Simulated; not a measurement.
All numbers below come from DFT PBE, scalar-relativistic, plane waves, PAW. Settings: cutoff 420 eV, Γ-centred meshes spaced at most about 0.3 Å⁻¹, and about 0.25 Å⁻¹ or finer for metals (2π included), Gaussian smearing. No spin polarisation.

These are static total energies at zero pressure.

Question: Order these relaxed structures of Al₂BAs₂ by energy, lowest first, with the energy over the lowest of them.
1. Space group I4/mmm (No. 139), tetragonal, a = 4.268 Å, c = 10.907 Å. Al is surrounded by 1 Al at 2.50 Å, 4 As at 2.60 Å and 4 B at 3.27 Å; around B lie 8 Al at 3.27 Å and 8 As at 3.46 Å (long against covalent radii, as for large ions); around As lie 4 Al at 2.60 Å, 4 As at 3.02 Å and 4 B at 3.46 Å.
2. Space group P-6m2 (No. 187), hexagonal, a = 3.604 Å, c = 7.760 Å. Around Al lie 3 As at 2.57 Å, 1 Al at 3.02 Å, 3 As at 3.15 Å and 3 B at 3.15 Å; around B lie 3 As at 2.08 Å; As on its first site has 6 Al at 2.57 Å; As on its second site has 3 B at 2.08 Å.
3. Space group I4/mmm (No. 139), tetragonal, a = 3.895 Å, c = 12.802 Å. Al has 4 As at 2.57 Å and 4 Al at 2.75 Å; B has 8 As at 3.15 Å (long against covalent radii, as for large ions); As is surrounded by 4 Al at 2.57 Å, 1 As at 3.05 Å and 4 B at 3.15 Å.

Answer: 2 (0 meV/atom), 3 (397 meV/atom), 1 (544 meV/atom). Forms: cell 2 P-6m2; cell 3 ThCr2Si2 type, I4/mmm; cell 1 ThCr2Si2 type, I4/mmm. Counting As or B atoms around Al (for each partner element, those within 1.25 times its shortest distance or 1.15 times the sum of covalent radii, where it is the nearest in units of that sum or under 1.3; a plus sign parts groups by distance over the sum of covalent radii): cell 2 has Al 3+3; cell 3 has Al 4; cell 1 has Al 4. All come from invented guesses. The lowest form computed isn't among them: it has space group P-3m1 (No. 164), 17.3 Å³/atom and lies 148 meV/atom below the best shown. Even the lowest of the cells shown lies +0.38 eV/atom against the elements.

No dispersion correction is applied, so the spacing and binding between layers, chains or molecules are poorly described (P-6m2, I4/mmm at 19.4 Å³/atom), and this can change margins and order among such cells. In P-6m2, I4/mmm at 19.4 Å³/atom, I4/mmm at 19.9 Å³/atom an odd number of electrons in the primitive cell allows no gap without spin; a larger cell or a magnetic state could open one. Cells relaxed within their symmetry can be saddle points. Some candidate types were left out of the draw beforehand, so a known form may be missing.
